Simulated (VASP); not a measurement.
# GaAs in VASP: relaxation of the atoms with PBE+D3(BJ)

Aim: the relaxation of the atoms of GaAs with PBE+D3(BJ).

Everything below comes from runs of VASP 6.6.1. Logs are shortened: lines on timing, memory, paths and dates and some standing lists are left out, and cuts for length are marked.

**1. The slab as given**

The cell holds a slab with vacuum, 12 atoms: a = 4.017 Å, b = 5.680 Å, c = 30.566 Å, α = 90.00°, β = 90.00°, γ = 90.00°.

The cell was built by a generator and needn't be a form met in nature.

**2. Relaxation of the atoms, PBE+D3(BJ)**

INCAR reads:

```
SYSTEM = GaAs
ALGO     = Normal         ! electronic algorithm
DIPOL    = 0.5 0.5 0.500
EDIFF    = 1E-7           ! SCF threshold, eV
EDIFFG   = -0.02          ! ionic threshold
ENCUT    = 520            ! plane-wave cutoff, eV
GGA      = PE             ! functional
IBRION   = 2              ! ionic algorithm
IDIPOL   = 3            
ISIF     = 2              ! what is computed and relaxed
ISMEAR   = 0              ! smearing method
IVDW     = 12             ! dispersion correction
KPAR     = 4            
LASPH    = .TRUE.         ! aspherical terms in the spheres
LCHARG   = .FALSE.        ! write CHGCAR
LDIPOL   = .TRUE.       
LREAL    = .FALSE.        ! projectors in reciprocal space
LWAVE    = .FALSE.        ! write WAVECAR
NELM     = 120            ! most SCF steps
NSW      = 90             ! ionic steps
PREC     = Accurate       ! precision mode
SIGMA    = 0.05           ! smearing width, eV
```

KPOINTS reads:

```
k-points
0
G
  8 6 1
  0 0 0
```

POSCAR reads:

```
GaAs
1.0
    4.0165078900      0.0000000000      0.0000000000
    0.0000000000      5.6802000000      0.0000000000
    0.0000000000      0.0000000000     30.5659496500
Ga As
6 6
Direct
    0.0000000000      0.0000000000      0.3357448200
    0.5000000000      0.5000000000      0.4014455800
    0.0000000000      1.0000000000      0.4671496200
    0.5000000000      0.5000000000      0.5328503800
    0.0000000000      1.0000000000      0.5985544200
    0.5000000000      0.5000000000      0.6642551800
    0.5000000000      0.2500000000      0.3357448200
    0.0000000000      0.7500000000      0.4014455800
    0.5000000000      0.2500000000      0.4671496200
    0.0000000000      0.7500000000      0.5328503800
    0.5000000000      0.2500000000      0.5985544200
    0.0000000000      0.7500000000      0.6642551800
```

Potentials or basis: VASP PAW PBE potentials, release 64 (Ga_d, As).

Launch:

```
$ cat potpaw_PBE.64/Ga_d/POTCAR potpaw_PBE.64/As/POTCAR > POTCAR
$ mpirun -np 4 vasp_std > vasp.out
```

OUTCAR:

```text
SYSTEM = GaAs
   EDIFF = 1E-7
   EDIFFG = -0.02
   ENCUT = 520
   GGA = PE
   IBRION = 2
   ISIF = 2
   ISMEAR = 0
   IVDW = 12
   LASPH = .TRUE.
   LREAL = .FALSE.
   NELM = 120
   NSW = 90
   PREC = Accurate
 IVDW          = 12

 ion  position               nearest neighbor table
   1  0.000  0.000  0.336-   8 2.46   7 2.46   7 2.46
   2  0.500  0.500  0.401-   7 2.46   8 2.46   8 2.46   9 2.46
   3  0.000  0.000  0.467-  10 2.46   9 2.46   9 2.46   8 2.46
   4  0.500  0.500  0.533-   9 2.46  10 2.46  10 2.46  11 2.46
   5  0.000  0.000  0.599-  12 2.46  11 2.46  11 2.46  10 2.46
   6  0.500  0.500  0.664-  11 2.46  12 2.46  12 2.46
   7  0.500  0.250  0.336-   2 2.46   1 2.46   1 2.46
   8  0.000  0.750  0.401-   1 2.46   2 2.46   2 2.46   3 2.46
   9  0.500  0.250  0.467-   4 2.46   3 2.46   3 2.46   2 2.46
  10  0.000  0.750  0.533-   3 2.46   4 2.46   4 2.46   5 2.46
  11  0.500  0.250  0.599-   6 2.46   5 2.46   5 2.46   4 2.46
  12  0.000  0.750  0.664-   5 2.46   6 2.46   6 2.46

  LATTYP: Found a simple orthorhombic cell.
 ALAT       =     4.0165078900
 B/A-ratio  =     1.4142135794
 C/A-ratio  =     7.6100808182

  Lattice vectors:

 A1 = (   4.0165078900,   0.0000000000,   0.0000000000)
 A2 = (   0.0000000000,   5.6802000000,   0.0000000000)
 A3 = (   0.0000000000,   0.0000000000,  30.5659496500)

Analysis of symmetry for initial positions (statically):
=====================================================================
 Subroutine PRICEL returns:
 Original cell was already a primitive cell.

 Routine SETGRP: Setting up the symmetry group for a
 simple orthorhombic supercell.

 Subroutine GETGRP returns: Found  4 space group operations
 (whereof  2 operations were pure point group operations)
 out of a pool of  8 trial point group operations.

The static configuration has the point symmetry C_1h.
 The point group associated with its full space group is C_2v.

Analysis of symmetry for dynamics (positions and initial velocities):
=====================================================================
 Subroutine PRICEL returns:
 Original cell was already a primitive cell.

 Routine SETGRP: Setting up the symmetry group for a
 simple orthorhombic supercell.

 Subroutine GETGRP returns: Found  4 space group operations
 (whereof  2 operations were pure point group operations)
 out of a pool of  8 trial point group operations.

The dynamic configuration has the point symmetry C_1h.
 The point group associated with its full space group is C_2v.

 Subroutine INISYM returns: Found  4 space group operations
 (whereof  2 operations are pure point group operations),
 and found     1 'primitive' translations

----------------------------------------------------------------------------------------

                                     Primitive cell

  volume of cell :     697.3489

  direct lattice vectors                    reciprocal lattice vectors
     4.016507890  0.000000000  0.000000000     0.248972497  0.000000000  0.000000000
     0.000000000  5.680200000  0.000000000     0.000000000  0.176050139  0.000000000
     0.000000000  0.000000000 30.565949650     0.000000000  0.000000000  0.032716144

  length of vectors
     4.016507890  5.680200000 30.565949650     0.248972497  0.176050139  0.032716144

  position of ions in fractional coordinates (direct lattice)
     0.000000000  0.000000000  0.335744820
     0.500000000  0.500000000  0.401445580
     0.000000000  0.000000000  0.467149620
     0.500000000  0.500000000  0.532850380
     0.000000000  0.000000000  0.598554420
     0.500000000  0.500000000  0.664255180
     0.500000000  0.250000000  0.335744820
     0.000000000  0.750000000  0.401445580
     0.500000000  0.250000000  0.467149620
     0.000000000  0.750000000  0.532850380
     0.500000000  0.250000000  0.598554420
     0.000000000  0.750000000  0.664255180

  ion indices of the primitive-cell ions
   primitive index   ion index
                 1           1
                 2           2
                 3           3
                 4           4
                 5           5
                 6           6
                 7           7
                 8           8
                 9           9
                10          10
                11          11
                12          12
[... 24 lines left out ...]

 Found     20 irreducible k-points:

 Following reciprocal coordinates:
            Coordinates               Weight
  0.000000  0.000000  0.000000      1.000000
  0.125000  0.000000  0.000000      2.000000
  0.250000  0.000000  0.000000      2.000000
  0.375000  0.000000  0.000000      2.000000
  0.500000  0.000000  0.000000      1.000000
  0.000000  0.166667  0.000000      2.000000
[... 12 lines left out ...]
  0.375000  0.500000  0.000000      2.000000
  0.500000  0.500000  0.000000      1.000000
   k-points           NKPTS =     20   k-points in BZ     NKDIM =     20   number of bands    NBANDS=     64
   number of dos      NEDOS =    301   number of ions     NIONS =     12
   total plane-waves  NPLWV = 302400
   dimension x,y,z NGX =    30 NGY =   42 NGZ =  240
   dimension x,y,z NGXF=    60 NGYF=   84 NGZF=  480
   ions per type =               6   6
   NGX,Y,Z   is equivalent  to a cutoff of  12.42, 12.29, 13.05 a.u.
   NGXF,Y,Z  is equivalent  to a cutoff of  24.83, 24.58, 26.11 a.u.
 SYSTEM =  GaAs
   PREC   = accura    normal or accurate (medium, high low for compatibility)
   ISTART =      0    job   : 0-new  1-cont  2-samecut
   ICHARG =      2    charge: 1-file 2-atom 10-const
   ISPIN  =      1    spin polarized calculation?
   LNONCOLLINEAR =      F non collinear calculations
   LSORBIT =      F    spin-orbit coupling
   LASPH  =      T    aspherical Exc in radial PAW
   ENCUT  =  520.0 eV  38.22 Ry    6.18 a.u.   7.47 10.56 56.83*2*pi/ulx,y,z
   NELM   =    120;   NELMIN=  2; NELMDL= -5     # of ELM steps
   EDIFF  = 0.1E-06   stopping-criterion for ELM
   LREAL  =      F    real-space projection
   EDIFFG = -.2E-01   stopping-criterion for IOM
   NSW    =     90    number of steps for IOM
   IBRION =      2    ionic relax: 0-MD 1-quasi-New 2-CG
   NFREE  =      1    steps in history (QN), initial steepest desc. (CG)
   ISIF   =      2    stress and relaxation
   ISYM   =      2    0-nonsym 1-usesym 2-fastsym
   POTIM  = 0.5000    time-step for ionic-motion
   TEBEG  =    0.0;   TEEND  =   0.0 temperature during run
   PSTRESS=    0.0 pullay stress
   NELECT =     108.0000    total number of electrons
   NUPDOWN=      -1.0000    fix difference up-down
   EMIN   =  10.00;   EMAX   =-10.00  energy-range for DOS
   EFERMI =   0.00;   METHOD = LEGACY
   ISMEAR =     0;   SIGMA  =   0.05  broadening in eV -4-tet -1-fermi 0-gaus
   EFERMI_NEDOS =   21; number of points for ismear=-14 and -15
   IALGO  =     38    algorithm
   IMIX   =      4    mixing-type and parameters
     AMIX     =   0.40;   BMIX     =  1.00
     AMIX_MAG =   1.60;   BMIX_MAG =  1.00
  volume/ion in A,a.u.               =      58.11       392.16
  Fermi-wavevector in a.u.,A,eV,Ry     =   0.879156  1.661364 10.516155  0.772916
  Thomas-Fermi vector in A             =   1.999341
   LORBIT       =      0    0 simple, 1 ext, 2 COOP (PROOUT), +10 PAW based schemes
   GGA     = PE    functional components
   LHFCALC =     F    Hartree Fock is set to
   AEXX    =    0.0000 exact exchange contribution
   IVDW    =    12    specifies the selected vdW correction
   LEPSILON=     F    determine dielectric tensor
   LRPA    =     F    only Hartree local field effects (RPA)
 conjugate gradient relaxation of ions
 non-spin polarized calculation
 Gauss-broadening in eV      SIGMA  =   0.05
  energy-cutoff  :      520.00
  volume of cell :      697.35
 maximum number of plane-waves:     18842
 NGX is ok and might be reduce to    30
   NGX = 15   NGY = 21   NGZ =113

--------------------------------------- Ionic step        1  -------------------------------------------

 number of electron     108.0000076 magnetization

 Free energy of the ion-electron system (eV)
  ---------------------------------------------------
  ext. energy  EPLUGINS =         0.00000000
  ---------------------------------------------------
  free energy    TOTEN  =       -46.62201287 eV

  energy without entropy =      -46.62201287  energy(sigma->0) =      -46.62201287

------------------------ aborting loop because EDIFF is reached ----------------------------------------

 Edisp (eV)   -3.08237

 E8    (eV) :    -1.4110
[... 135 lines left out ...]
  FREE ENERGIE OF THE ION-ELECTRON SYSTEM (eV)
  ---------------------------------------------------
  free  energy   TOTEN  =       -50.4995832791 eV

  energy  without entropy=      -50.4995832791  energy(sigma->0) =      -50.49958328

[... ionic steps 4 to 15 ...]

--------------------------------------- Ionic step       16  -------------------------------------------

 number of electron     108.0000045 magnetization

------------------------ aborting loop because EDIFF is reached ----------------------------------------
[... 45 lines left out ...]
--------------------------------------- Ionic step       17  -------------------------------------------

 number of electron     108.0000044 magnetization

 dipolmoment           0.000000      0.000000     -0.000000 electrons x Angstroem

------------------------ aborting loop because EDIFF is reached ----------------------------------------

 Edisp (eV)   -3.06792

 E8    (eV) :    -1.4036
[... 41 lines left out ...]
--------------------------------------- Ionic step       18  -------------------------------------------

 number of electron     108.0000045 magnetization

 dipolmoment           0.000000      0.000000      0.000000 electrons x Angstroem

 Free energy of the ion-electron system (eV)
  ---------------------------------------------------
  ext. energy  EPLUGINS =         0.00000000
  ---------------------------------------------------
  free energy    TOTEN  =       -47.99739206 eV

  energy without entropy =      -47.99739206  energy(sigma->0) =      -47.99739206

 E-fermi :  -1.1889     XC(G=0):  -4.2446

 val. band max:       -1.4540220334   @ k =   0.0000   0.0000   0.0000
 cond. band min:      -0.5211095584   @ k =   0.5000   0.0000   0.0000
 fundamental gap:      0.9329124750
 Fermi energy:        -1.1888844091

 k-point     1 :       0.0000    0.0000    0.0000
  band No.  band energies     occupation
      1     -16.4127      2.00000
      2     -16.4125      2.00000
      3     -16.3308      2.00000
      4     -16.3293      2.00000
      5     -16.2938      2.00000
      6     -16.2882      2.00000
[... 1329 lines left out ...]
     63       2.8317      0.00000
     64       2.8317      0.00000

------------------------ aborting loop because EDIFF is reached ----------------------------------------

 vacuum level on the upper side and lower side of the slab       (xc-potential included)        -0.096        -0.096

 Edisp (eV)   -3.06891

 E8    (eV) :    -1.4041

  FORCE on cell =-STRESS in cart. coord.  units (eV):
  Direction    XX          YY          ZZ          XY          YZ          ZX
  --------------------------------------------------------------------------------------
  -------------------------------------------------------------------------------------
  Total      -2.03404    -1.39482    -0.25737     0.00000     0.00000     0.00000
  in kB      -4.67326    -3.20464    -0.59132     0.00000     0.00000     0.00000
  external pressure =       -2.82 kB  Pullay stress =        0.00 kB
[... 27 lines left out ...]
  FREE ENERGIE OF THE ION-ELECTRON SYSTEM (eV)
  ---------------------------------------------------
  free  energy   TOTEN  =       -51.0663002905 eV

  energy  without entropy=      -51.0663002905  energy(sigma->0) =      -51.06630029

 reached required accuracy - stopping structural energy minimisation

 vacuum level on the upper side and lower side of the slab         3.320         3.320
```

Wall time 2 h (4 MPI ranks of Intel Xeon Platinum 8375C at 2.90GHz (Ice Lake), shared host); peak memory 1.2 GiB.

Results:

* Free energy: -51.0663 eV
* Energy gained by relaxing: 113.5 meV/atom
* Ionic steps: 18
* Largest force after relaxing: 0.014 eV/Å
* Band gap on the k mesh: 0.93 eV, indirect (least direct gap 0.97 eV)
* Dispersion energy per atom: -0.256 eV

Forces on the atoms (eV/Å):
```
Ga   0.000 -0.001  0.011
Ga   0.000  0.004 -0.001
Ga   0.000  0.002  0.005
Ga   0.000  0.002 -0.005
Ga   0.000  0.004  0.001
Ga   0.000 -0.001 -0.011
As   0.000 -0.008  0.011
As   0.000  0.000 -0.001
As   0.000  0.003  0.008
As   0.000  0.003 -0.008
As   0.000  0.000  0.001
As   0.000 -0.008 -0.011
```

The path:
| step | energy change (eV) | largest force (eV/Å) | pressure (GPa) |
| --- | --- | --- | --- |
| 1 | 0.0000 | 1.4784 | -0.06 |
| 2 | -0.3889 | 1.2242 | -0.06 |
| 3 | -0.7952 | 0.9891 | -0.06 |
| 4 | -1.1166 | 0.6643 | -0.24 |
| 5 | -1.2649 | 0.4845 | -0.44 |
| 6 | -1.3126 | 0.2967 | -0.39 |
| 7 | -1.3134 | 0.3401 | -0.38 |
| 8 | -1.3362 | 0.1828 | -0.35 |
| 9 | -1.3413 | 0.1491 | -0.33 |
| 10 | -1.3540 | 0.1043 | -0.31 |
| 11 | -1.3571 | 0.0919 | -0.30 |
| 12 | -1.3603 | 0.0740 | -0.29 |
| 13 | -1.3603 | 0.0645 | -0.29 |
| 14 | -1.3615 | 0.0304 | -0.29 |
| 15 | -1.3615 | 0.0317 | -0.29 |
| 16 | -1.3618 | 0.0264 | -0.29 |
| 17 | -1.3618 | 0.0210 | -0.29 |
| 18 | -1.3619 | 0.0136 | -0.28 |

Final structure:
```
CELL_PARAMETERS angstrom
4.01651 0.00000 0.00000
0.00000 5.68020 0.00000
0.00000 0.00000 30.56595
ATOMIC_POSITIONS crystal
Ga 0.00000 0.05512 0.34982
Ga 0.50000 0.47846 0.39763
Ga 0.00000 0.98352 0.46866
Ga 0.50000 0.48352 0.53134
Ga 0.00000 0.97846 0.60237
Ga 0.50000 0.55512 0.65018
As 0.50000 0.26643 0.32628
As 0.00000 0.73097 0.40231
As 0.50000 0.23551 0.46546
As 0.00000 0.73551 0.53454
As 0.50000 0.23097 0.59769
As 0.00000 0.76643 0.67372
```

A hybrid or GW would open this gap; PBE tends to underestimate it.
